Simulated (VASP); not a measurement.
# Se: relaxation of the cell

Se, P3_121 (no. 152), 3 atoms in the cell. PBE, spin-orbit coupling; PAW potentials Se (PBE set).

The cell is changed on purpose: volume scaled by 1.03.

What the run is for: cell; Relaxation passes: 3.

## Input

INCAR.step1:
```
  GGA = PE
  LSORBIT = T
  MAGMOM = 0 0 0 0 0 0 0 0 0
  LORBIT = 11
  ISMEAR = 0
  SIGMA = 0.03
  LWAVE = F
  LCHARG = F
  NSW = 80
  PREC = Accurate
  LASPH = T
  LREAL = F
  ALGO = Normal
  EDIFF = 1E-7
  NELM = 200
  GGA_COMPAT = F
  IBRION = 2
  ISIF = 3
  EDIFFG = -0.002
  NELMIN = 4
  ENCUT = 650
  EFERMI = MIDGAP
  KPAR = 4
  POTIM = 0.5
```

INCAR.step4, as INCAR.step1 but for:
```
- NSW = 80
- IBRION = 2
- ISIF = 3
- EDIFFG = -0.002
- NELMIN = 4
- POTIM = 0.5
+ ISIF = 2
```

KPOINTS:
```
Automatic mesh
0
Gamma
  7 7 6
  0 0 0
```

POSCAR.step1:
```
Se
1.0
    4.4094325146      0.0000000000      0.0000000000
   -2.2047162573      3.8186805739      0.0000000000
    0.0000000000      0.0000000000      5.0026487344
Se
3
Direct
    0.7746000000      0.7746000000      0.0000000000
    0.0000000000      0.2254000000      0.6666666667
    0.2254000000      0.0000000000      0.3333333333
```

Commands (each step's output is kept before the next begins):
```
cat potpaw_PBE.64/Se/POTCAR > POTCAR
cp INCAR.step1 INCAR
cp POSCAR.step1 POSCAR
mpirun -np 4 vasp_ncl > vasp.out
cp CONTCAR POSCAR
mpirun -np 4 vasp_ncl > vasp.out
cp CONTCAR POSCAR
mpirun -np 4 vasp_ncl > vasp.out
cp CONTCAR POSCAR
cp INCAR.step4 INCAR
mpirun -np 4 vasp_ncl > vasp.out
```

## Result

- Volume (A^3): 89.246
- Pressure left (GPa): 0.00
- Ionic steps: 14
- SCF steps in all: 145

Ionic steps (each pass sets up its plane waves anew for its first cell):

| Pass | Step | Energy (eV) | Largest force (eV/A) | Volume (A^3/atom) | Pressure (GPa) | SCF steps |
|---|---|---|---|---|---|---|
| 1 | 1 | -10.56974 | 0.1459 | 28.0786 | 1.25 | 14 |
| 1 | 2 | -10.57201 | 0.2488 | 28.9750 | -0.85 | 11 |
| 1 | 3 | -10.57677 | 0.0762 | 28.5629 | 0.06 | 8 |
| 1 | 4 | -10.57759 | 0.0580 | 28.6355 | 0.06 | 7 |
| 1 | 5 | -10.57845 | 0.0179 | 28.7903 | 0.05 | 7 |
| 1 | 6 | -10.57848 | 0.0098 | 28.8210 | 0.05 | 7 |
| 1 | 7 | -10.57874 | 0.0084 | 28.8926 | 0.05 | 8 |
| 1 | 8 | -10.57940 | 0.0038 | 29.1079 | 0.05 | 8 |
| 1 | 9 | -10.58010 | 0.0088 | 29.5393 | 0.06 | 9 |
| 1 | 10 | -10.58016 | 0.0143 | 29.7038 | 0.07 | 8 |
| 1 | 11 | -10.57860 | 0.1126 | 30.0844 | -0.50 | 9 |
| 1 | 12 | -10.58019 | 0.0009 | 29.7488 | 0.00 | 7 |
| 2 | 13 | -10.58040 | 0.0011 | 29.7488 | -0.00 | 14 |
| 3 | 14 | -10.58040 | 0.0011 | 29.7488 | -0.00 | 14 |

The volume after each pass is 29.7488, 29.7488, 29.7488 A^3/atom.

VASP 6.6.1 took 1138 s on 4 cores (Intel Xeon Platinum 8259CL @ 2.50GHz (Skylake/Cascade Lake)), a shared host.
